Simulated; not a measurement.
Computed with DFT PBE, scalar-relativistic, plane waves, PAW. All cells share a 420 eV cutoff and Γ-centred k meshes spaced at most about 0.3 Å⁻¹ (about 0.25 or finer for metals, 2π included). No spin polarisation.

Temperature and zero-point effects are left out.

Question: Order these relaxed structures of BeTe5 by energy, lowest first, with the energy over the lowest of them.
A.

```cif
data_structure
_symmetry_space_group_name_H-M 'F-43m'
_symmetry_Int_Tables_number 216
_cell_length_a 9.8787
_cell_length_b 9.8787
_cell_length_c 9.8787
_cell_angle_alpha 90.000
_cell_angle_beta 90.000
_cell_angle_gamma 90.000
_cell_volume 964.04
loop_
_atom_site_label
_atom_site_type_symbol
_atom_site_symmetry_multiplicity
_atom_site_Wyckoff_symbol
_atom_site_fract_x
_atom_site_fract_y
_atom_site_fract_z
_atom_site_occupancy
Be1 Be 4 a 0.00000 0.00000 0.00000 1
Te1 Te 4 d 0.25000 0.25000 0.75000 1
Te2 Te 16 e 0.36495 0.36495 0.13505 1
```

B.

```cif
data_structure
_symmetry_space_group_name_H-M 'P4/mmm'
_symmetry_Int_Tables_number 123
_cell_length_a 3.5343
_cell_length_b 3.5343
_cell_length_c 12.6149
_cell_angle_alpha 90.000
_cell_angle_beta 90.000
_cell_angle_gamma 90.000
_cell_volume 157.57
loop_
_atom_site_label
_atom_site_type_symbol
_atom_site_symmetry_multiplicity
_atom_site_Wyckoff_symbol
_atom_site_fract_x
_atom_site_fract_y
_atom_site_fract_z
_atom_site_occupancy
Be1 Be 1 c 0.50000 0.50000 0.00000 1
Te1 Te 2 h 0.50000 0.50000 0.33273 1
Te2 Te 2 g 0.00000 0.00000 0.11205 1
Te3 Te 1 b 0.00000 0.00000 0.50000 1
```

C.

```cif
data_structure
_symmetry_space_group_name_H-M 'P6/mmm'
_symmetry_Int_Tables_number 191
_cell_length_a 6.8556
_cell_length_b 6.8556
_cell_length_c 4.9612
_cell_angle_alpha 90.000
_cell_angle_beta 90.000
_cell_angle_gamma 120.000
_cell_volume 201.93
loop_
_atom_site_label
_atom_site_type_symbol
_atom_site_symmetry_multiplicity
_atom_site_Wyckoff_symbol
_atom_site_fract_x
_atom_site_fract_y
_atom_site_fract_z
_atom_site_occupancy
Be1 Be 1 a 0.00000 0.00000 0.00000 1
Te1 Te 3 g 0.50000 0.00000 0.50000 1
Te2 Te 2 c 0.33333 0.66667 0.00000 1
```

D.

```cif
data_structure
_symmetry_space_group_name_H-M 'P-62m'
_symmetry_Int_Tables_number 189
_cell_length_a 7.2182
_cell_length_b 7.2182
_cell_length_c 3.7477
_cell_angle_alpha 90.000
_cell_angle_beta 90.000
_cell_angle_gamma 120.000
_cell_volume 169.10
loop_
_atom_site_label
_atom_site_type_symbol
_atom_site_symmetry_multiplicity
_atom_site_Wyckoff_symbol
_atom_site_fract_x
_atom_site_fract_y
_atom_site_fract_z
_atom_site_occupancy
Be1 Be 1 a 0.00000 0.00000 0.00000 1
Te1 Te 2 c 0.66667 0.33333 0.00000 1
Te2 Te 3 g 0.25788 0.00000 0.50000 1
```

E.

```cif
data_structure
_symmetry_space_group_name_H-M 'P-3m1'
_symmetry_Int_Tables_number 164
_cell_length_a 6.3642
_cell_length_b 6.3642
_cell_length_c 6.8274
_cell_angle_alpha 90.000
_cell_angle_beta 90.000
_cell_angle_gamma 120.000
_cell_volume 239.48
loop_
_atom_site_label
_atom_site_type_symbol
_atom_site_symmetry_multiplicity
_atom_site_Wyckoff_symbol
_atom_site_fract_x
_atom_site_fract_y
_atom_site_fract_z
_atom_site_occupancy
Be1 Be 1 b 0.00000 0.00000 0.50000 1
Te1 Te 3 f 0.50000 0.00000 0.50000 1
Te2 Te 2 d 0.33333 0.66667 0.14944 1
```

Answer: D (0 meV/atom), B (143 meV/atom), E (346 meV/atom), A (420 meV/atom), C (546 meV/atom). Forms: D P-62m; B P4/mmm; E P-3m1; A F-43m; C P6/mmm. Counting Te atoms around Be (those within 1.25 times the shortest such distance or 1.15 times the sum of covalent radii, 1.27 where that leaves under three; the shortest distance is added where it exceeds 1.18 times the sum of covalent radii): D has Be 6; B has Be 8 from 2.9 Å; E has Be 6 from 3.2 Å; A has Be 4; C has Be 18 from 4.0 Å. B holds Te–Te pairs (shortest 2.83 Å); E holds Te–Te nets (shortest 3.02 Å) (bonds between like non-metal atoms; other contacts aren't counted). All come from invented guesses. Even the lowest of the cells shown lies +0.26 eV/atom against the elements.

Weakly bound directions are ill-defined at this level, which has no dispersion term (P4/mmm, P-3m1), and this can change margins and order among such cells. Spin–orbit coupling, which can matter for Te, is left out. Be atoms have no neighbour within bonding distance in P6/mmm, so such a cell has in effect fallen apart. Cells relaxed within their symmetry can be saddle points. Some types were kept out of the candidates beforehand, so the set may lack a known form.
